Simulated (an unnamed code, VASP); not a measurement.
# GaN: VASP beside the unnamed code

```xyz
2
Lattice="3.2753 0.0000 0.0000 -1.6377 2.8365 0.0000 0.0000 0.0000 28.0000" Properties=species:S:1:pos:R:3 pbc="T T T"
Ga    0.0000    1.8910   14.1930
N     1.6377    0.9455   13.8070
```

The cell was built by a generator and needn't be a form met in nature.

Alike in both runs: task single point; functional r2SCAN; k mesh 6 × 6 × 1; occupations gaussian, width 0.1 eV; no spin polarisation.

|  | VASP | unnamed code |
| --- | --- | --- |
| version | VASP 6.6.1 | unnamed code |
| potentials or method | VASP PAW PBE potentials, release 64 (Ga_d, N) | scalar-relativistic, plane waves, PAW |
| plane-wave cutoff (eV) | 520 | 500 |
| valence electrons in the cell | 18 | 18 |

VASP gave:

| Quantity | Value |
| --- | --- |
| gap on the k mesh at the Fermi level (eV) | 2.12 |
| least direct gap on the mesh (eV) | 2.21 |
| rms of the force components (eV/Å) | 1.042 |

What did the unnamed code give for the same quantities?

gap on the k mesh at the Fermi level (eV): 2.13; least direct gap on the mesh (eV): 2.23; rms of the force components (eV/Å): 1.069.

Atom by atom the forces differ by 0.026 eV/Å (rms over components). The functional is the same, so the differences come from potentials, cutoffs and numerics.

Caveats: the PAW data sets were made with another functional, which shifts forces and pressure a little (VASP). r2SCAN opens gaps a little over a GGA but as a rule still falls short of measured ones.

Time and hardware:

|  | VASP | unnamed code |
| --- | --- | --- |
| wall time | not given | 11 s |
| run on | 1 core | 1 thread |
| processor | AMD EPYC 9R45 (Zen 5) | Arm Neoverse V1 |
| launch command | `mpirun -np 1 vasp_std > vasp.out` | `dft run input.yaml --threads 1 --pin off --max-ram 3072MiB --backend cpu --events-out ev --progress --plain --runs-dir out` |

Each time is that of a single run on a host shared with other jobs, which can slow it. A time includes anything else that the run computed. The unnamed code was a development build. These times show the scale of the cost.
